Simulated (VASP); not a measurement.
Runs of VASP 6.6.1 on PtRh. Symmetry: Fm-3m, No. 225, cubic system. The conventional cell has a = 4.870 Å, b = 4.870 Å, c = 4.870 Å, α = 90.00°, β = 90.00°, γ = 90.00°. Rh (site symmetry m-3m) has 6 Pt at 2.43 Å as nearest neighbours. Pt (site symmetry m-3m) has 6 Rh at 2.43 Å as nearest neighbours. The cell was built by a generator and needn't be a form met in nature.

```tsv
level	gap on the mesh (eV)	pressure (GPa)	relaxed volume (Å³/atom)
PBE	none	0.1	17.24
PBE+TS-HI	none	0.0	16.55
PBE+rVV10	none	0.1	(b)
PBE+dDsC	none	0.0	(a)
PBE+D3	none	0.1	16.86
```

Alike in all rows: task relaxation of cell and atoms; potentials or basis VASP PAW PBE potentials, release 64 (Rh_pv, Pt); no spin polarisation; cell relaxed; k mesh 9 × 9 × 9; cutoff (eV) 600; smearing fermi-dirac 0.05 eV.

Estimate the missing entries.

(a) 16.89; (b) 17.03.

Caveats: the volume moved by over 15 % at a fixed basis, so the end points are rough (some runs); pairwise dispersion overbinds metals, which lowers pressure and volume (some runs).

A k mesh can miss the band edges, and the runs leave out spin-orbit coupling on Pt, Rh.

A gap of «none» marks a metal or a gap under the smearing width.

Run times: 5 timed runs behind this (inputs of 2 atoms) took 2 to 10 min of wall time each (median 3.6 min), on one MPI rank of AMD EPYC 7R43 (Zen 3). Among them: PBE+D3 cell relaxation, 2 min; PBE cell relaxation, 3.2 min. Launch command: `mpirun -np 1 vasp_std > vasp.out`. This isn't a like-for-like benchmark. The hosts were shared with other jobs.
